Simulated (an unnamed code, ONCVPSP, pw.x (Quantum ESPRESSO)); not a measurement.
## Rb: does the ONCV potential hold in the solid?

```json
{
 "Element": "rubidium (Rb)",
 "Generator": "ONCVPSP 4.0.1",
 "Type": "optimised norm-conserving Vanderbilt (ONCV)",
 "Functional": "PBE",
 "Relativity": "scalar-relativistic",
 "Frozen core": "[Kr]",
 "Valence charge": "1",
 "Reference configuration": "5p1",
 "Partial waves": "s scattering state at 0.38 Ha: rc 3.05 bohr, ncon 4, nbas 8, qcut 2.2 1/bohr, 2 projectors, debl 1.4 Ha; 5p: rc 4.00 bohr, ncon 3, nbas 6, qcut 1.6 1/bohr, 2 projectors, debl 0.7 Ha; d scattering state at 0.11 Ha: rc 3.05 bohr, ncon 3, nbas 7, qcut 3.3 1/bohr, local",
 "Local potential": "the d channel",
 "Core correction": "Teter function, fcfact 2.75, rcfact 1.2"
}
```

In the s channel the program set the typed energies aside and used 0.050, 1.450 Ha.

Crystal test: fcc Rb in pw.x 7.5, no spin, 8³ k-points, Fermi–Dirac smearing 0.01 Ry, cutoffs 50/200 Ry. The reference is all-electron LAPW (unnamed code) with the same functional, mesh and smearing; V0 and B0 come from Birch–Murnaghan fits to the pressures at five volumes. Errors are pseudo minus all-electron; Δ is the rms difference of the E(V) curves that follow from these fits, minima aligned, over ±6 % about the mean V0. Mesh and smearing are coarse, so the numbers serve the comparison and aren't converged zero-temperature values; the lattice is a test structure that the element need not adopt.

All-electron: a0 = 7.166 Å (V0 = 91.99 Å³/atom), B0 = 2.7 GPa.

Task: How far does the potential miss the all-electron equation of state?

Result: mean pressure error (GPa): -0.31. The pressure does not cross zero within the volumes sampled, so no fit is given. This is a poor potential for the solid. The generator flags a localised state at positive energy (p at 23 eV, s at 29 eV).

```tsv
V (Å³/atom)	P all-electron (GPa)	P pseudo (GPa)
87.503	0.15	-0.21
89.805	0.07	-0.26
92.108	-0.00	-0.31
94.411	-0.07	-0.35
96.713	-0.12	-0.38
```

Task: At the middle volume, how do free energy and pressure move when the wave cutoff is lowered (ecutrho kept at four times it)?

Result:

| cutoff (Ry) | shift of F (meV/atom) | shift of P (GPa) |
| --- | --- | --- |
| 22 | +2.6 | +0.00 |
| 30 | +1.8 | -0.00 |
| 40 | +0.2 | +0.00 |

Input at the middle volume:

```
&control
  calculation='scf', prefix='x', pseudo_dir='./', outdir='./tmp', tstress=.true., disk_io='low'
/
&system
  ibrav=0, nat=1, ntyp=1, ecutwfc=50, ecutrho=200, nbnd=7,
  occupations='smearing', smearing='fd', degauss=0.01
/
&electrons
  conv_thr=1e-09, mixing_beta=0.4, electron_maxstep=70
/
ATOMIC_SPECIES
Rb 1.0 Rb.UPF
CELL_PARAMETERS angstrom
  0.00000000 3.58444938 3.58444938
  3.58444938 0.00000000 3.58444938
  3.58444938 3.58444938 0.00000000
ATOMIC_POSITIONS crystal
Rb 0.0000 0.0000 0.0000
K_POINTS automatic
8 8 8 0 0 0
```

```bash
pw.x < Rb.scf.in > Rb.scf.out
```

Lines of the output:

```
Message from routine setup:
     using ibrav=0 with symmetry is DISCOURAGED, use correct ibrav instead
     lattice parameter (alat)  =       9.5794  a.u.
     unit-cell volume          =     621.5756 (a.u.)^3
     number of electrons       =         1.00
     number of Kohn-Sham states=            7
     kinetic-energy cutoff     =      50.0000  Ry
     charge density cutoff     =     200.0000  Ry
     scf convergence threshold =      1.0E-09
     Exchange-correlation= PBE
     number of k points=    29  Fermi-Dirac smearing, width (Ry)=  0.0100
     iteration #  1     ecut=    50.00 Ry     beta= 0.40
     total energy              =      -0.39614683 Ry
     estimated scf accuracy    <       0.00021187 Ry
     iteration #  2     ecut=    50.00 Ry     beta= 0.40
     negative rho (up, down):  9.888E-07 0.000E+00
     total energy              =      -0.39629003 Ry
     estimated scf accuracy    <       0.00008321 Ry
     iteration #  3     ecut=    50.00 Ry     beta= 0.40
     total energy              =      -0.39629938 Ry
     estimated scf accuracy    <       0.00000041 Ry
     iteration #  4     ecut=    50.00 Ry     beta= 0.40
     total energy              =      -0.39630052 Ry
     estimated scf accuracy    <       0.00000001 Ry
     iteration #  5     ecut=    50.00 Ry     beta= 0.40
     total energy              =      -0.39630053 Ry
     estimated scf accuracy    <          1.2E-09 Ry
     iteration #  6     ecut=    50.00 Ry     beta= 0.40
     the Fermi energy is    -0.6264 ev
!    total energy              =      -0.39630053 Ry
     estimated scf accuracy    <          6.3E-10 Ry
     smearing contrib. (-TS)   =      -0.00414284 Ry
     The total energy is F=E-TS. E is the sum of the following terms:
     one-electron contribution =       0.20845431 Ry
     hartree contribution      =       0.00103314 Ry
     xc contribution           =      -0.26321037 Ry
     ewald contribution        =      -0.33843476 Ry
     convergence has been achieved in   6 iterations
          total   stress  (Ry/bohr**3)                   (kbar)     P=       -3.08
```

The run at the middle volume (29 k-points, 6 iterations) took about 17 s on one core of a shared host (Intel(R) Xeon(R) Platinum 8375C CPU @ 2.90GHz, 64 threads, 248 GiB, load 69).
